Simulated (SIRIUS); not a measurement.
Set up this calculation in SIRIUS 7.10.0, as the native input.

- Task: single point
- Functional: RPBE
- Potentials or basis: PseudoDojo 0.4.1 PBE standard (scalar relativistic)
- Cutoff: 1152 eV
- Density cutoff: 4606 eV
- k mesh: 7 × 7 × 7
- Occupations: fermi-dirac, width 0.05 eV
- Spin: no spin polarisation
- Libxc names: ["XC_GGA_X_RPBE", "XC_GGA_C_PBE"]
- Energy tol: 1e-08 Ha
- Density tol: 1e-06
- Mixer: anderson
- Mixing beta: 0.7
- Max scf: 100
- Radial cutoff for the potentials' integrals: 6.5 bohr

TePt:

```
Pt Te
1.0
     3.55919    0.00000    0.00000
     0.00000    3.55919    0.00000
     0.00000    0.00000    3.55919
Pt Te
1 1
Direct
  0.00000 0.00000 0.00000
  0.50000 0.50000 0.50000
```

Measurements of this composition are mostly on another form, of space group No. 166.

The input as run:

sirius.json

```json
{
  "control": {
    "processing_unit": "cpu",
    "verbosity": 2,
    "num_bands_to_print": 26,
    "print_forces": true,
    "print_stress": true
  },
  "parameters": {
    "electronic_structure_method": "pseudopotential",
    "xc_functionals": ["XC_GGA_X_RPBE", "XC_GGA_C_PBE"],
    "gk_cutoff": 9.2,
    "pw_cutoff": 18.4,
    "ngridk": [7, 7, 7],
    "shiftk": [0, 0, 0],
    "smearing": "fermi_dirac",
    "smearing_width": 0.0018374661,
    "num_bands": 26,
    "num_mag_dims": 0,
    "num_dft_iter": 100,
    "energy_tol": 1e-08,
    "density_tol": 1e-06
  },
  "iterative_solver": {
    "type": "davidson",
    "min_tolerance": 1e-09,
    "tolerance_scale": [0.1, 0.25]
  },
  "mixer": {
    "type": "anderson",
    "beta": 0.7,
    "max_history": 8
  },
  "settings": {
    "tol_ne": 1e-10,
    "pseudo_grid_cutoff": 6.5
  },
  "unit_cell": {
    "lattice_vectors": [
      [6.72589485463, 0.0, 0.0],
      [0.0, 6.72589485463, 0.0],
      [0.0, 0.0, 6.72589485463]
    ],
    "atom_coordinate_units": "lattice",
    "atom_types": ["Pt", "Te"],
    "atom_files": {
      "Te": "Te.json",
      "Pt": "Pt.json"
    },
    "atoms": {
      "Pt": [
        [0.0, 0.0, 0.0]
      ],
      "Te": [
        [0.5, 0.5, 0.5]
      ]
    }
  }
}
```

Potentials or basis: PseudoDojo 0.4.1 PBE standard (scalar relativistic).

The run is started by

```console
$ upf_to_json Te.upf
$ upf_to_json Pt.upf
$ OMP_NUM_THREADS=1 sirius.scf --input=sirius.json --output=out.json --task=0
```

It gave:

The pressure is -7.5 GPa and the band gap on the k mesh is none (metal or under the smearing width).

Caveat: the potentials were made for another functional, which shifts forces and pressure.

Wall time 56 s on 1 thread of Arm Neoverse V2, with other jobs on the host, peak memory 0.38 GiB.
